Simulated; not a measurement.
A single-point calculation of an ordered 4-atom cell of Zn2TeS on the zincblende lattice (P-4m2) with the program, at the level PBE+SOC. The geometry is the r2SCAN minimum.

```yaml
crystal:
  lattice:
    - [4.0824694025, 0.0, 0.0]
    - [0.0, 4.0824694025, 0.0]
    - [0.0, 0.0, 5.7243019652]
  atoms:
    - { symbol: S, position: [0.0, 0.0, 0.0] }
    - { symbol: Zn, position: [0.0, 0.5, 0.7813421489] }
    - { symbol: Te, position: [0.5, 0.5, 0.5] }
    - { symbol: Zn, position: [0.5, 0.0, 0.2186578511] }
kpoints:
  mp_grid: { grid: [6, 6, 4] }
  band_path:
    path:
      - [0.0, 0.0, 0.0]
      - [0.0, 0.5, 0.0]
      - [0.5, 0.5, 0.0]
      - [0.0, 0.0, 0.5]
      - [0.0, 0.5, 0.5]
      - [0.5, 0.5, 0.5]
    npoints: 1
hamiltonian:
  xc: pbe
scf:
  occupations: { method: fermi_dirac, width: 0.02 }
  n_extra_bands: 10
magnetization:
  noncollinear: true
  spin_orbit: true
output:
  forces: true
  stress: true
  eigenvalues: true
```

The output follows, shortened, with numbered blanks.
```
scf.n_extra_bands = 10 over 46 filled bands (N_el = 46.0): the run solves 56 bands
Pseudopotential: S, paw_fr, valence charge 6, recommended cutoff 420 eV (normal)
Pseudopotential: Zn, paw_fr, valence charge 12, recommended cutoff 420 eV (normal)
Pseudopotential: Te, paw_fr, valence charge 16, recommended cutoff 420 eV (normal)
Functional definition: PBE
Crystal: 4 atoms, lattice volume = 95.404 Å³
Basis set: ecut = 420 eV, 1875 PW (Γ)
Symmetry: 8 space group operations + 8 with time reversal
Magnetic group: BNS 115.284 (UNI 944)
k-points: 30 of 144 (time reversal used)
NSCF: frozen V_eff on 6 k-points
SCF converged after 9 iterations
Free energy (F): -14525.232336 eV
[1]
--- Forces (eV/Å), atoms counted from 1 ---
[2]
--- Stress (GPa, compression-positive) ---
        1.775936       0.000000       0.000000
        0.000000       1.775936       0.000000
        0.000000       0.000000       1.842775
  P = ⅓ Tr σ = 1.7982 GPa (17.982 kbar)
--- Band table (eV; the first three rows and the last of 30) ---
[3]
```

The rows of the band table are 0: (0, 0, 0) = Γ, 1: (0, 0, 1/4), 2: (0, 0, -1/2) = Z, 29: (-1/2, -1/2, -1/2) = A.

Question: Fill in the blanks. They hold the Fermi energy and the band table, the forces.

Answer:
```
[1]
Fermi energy:    7.406624 eV
[2]
  atom   1  S       0.00000      0.00000      0.00000
  atom   2  Zn      0.00000      0.00000      0.02084
  atom   3  Te      0.00000      0.00000      0.00000
  atom   4  Zn      0.00000      0.00000    -0.02084
[3]
  k-point 0: bands = […, 4.1460, 4.1460, 6.2842, 6.2842, 6.7768, 6.7768, 7.0316, 7.0316, 7.7816, 7.7816, 9.5439, 9.5439, 9.8456, 9.8456, …]
  k-point 1: bands = […, 4.3055, 4.3055, 5.2553, 5.2553, 6.2566, 6.2566, 6.6779, 6.6779, 8.8527, 8.8527, 9.8294, 9.8294, 10.2411, 10.2411, …]
  k-point 2: bands = […, 4.4884, 4.4884, 4.5062, 4.5062, 5.8513, 5.8513, 6.3104, 6.3104, 9.6245, 9.6245, 9.9716, 9.9716, 10.5970, 10.5970, …]
  k-point 29: bands = […, 3.6394, 3.6394, 3.6689, 3.6689, 3.9277, 3.9277, 4.1579, 4.1579, 11.4351, 11.4351, 11.5037, 11.5037, 11.5971, 11.5971, …]
```
The trailing digits, and the zero of the energies, depend on the potentials and thresholds.

PBE+SOC gives a direct gap of 0.75 eV at Γ. The gap is the least over the mesh and the extra points. The mean pressure at these positions is +1.80 GPa, compression counted positive. The largest force is 0.02 eV/Å.

Command: `dft run input.yaml --threads 2 --pin off --max-ram 2211MiB --backend cpu --events-out ev --progress --plain --runs-dir out`.

These are computed values for a non-magnetic cell that may be hypothetical; none is a measurement.

Time and hardware: 4 timed runs behind this (inputs of 4 atoms) took 4.1 to 16 s of wall time each, on 2 threads (processor not recorded). Among them: PBE band structure, 4.1 s; PBE relaxation, 11 s; r2SCAN relaxation, 16 s. This isn't a like-for-like benchmark. The program was a development build.
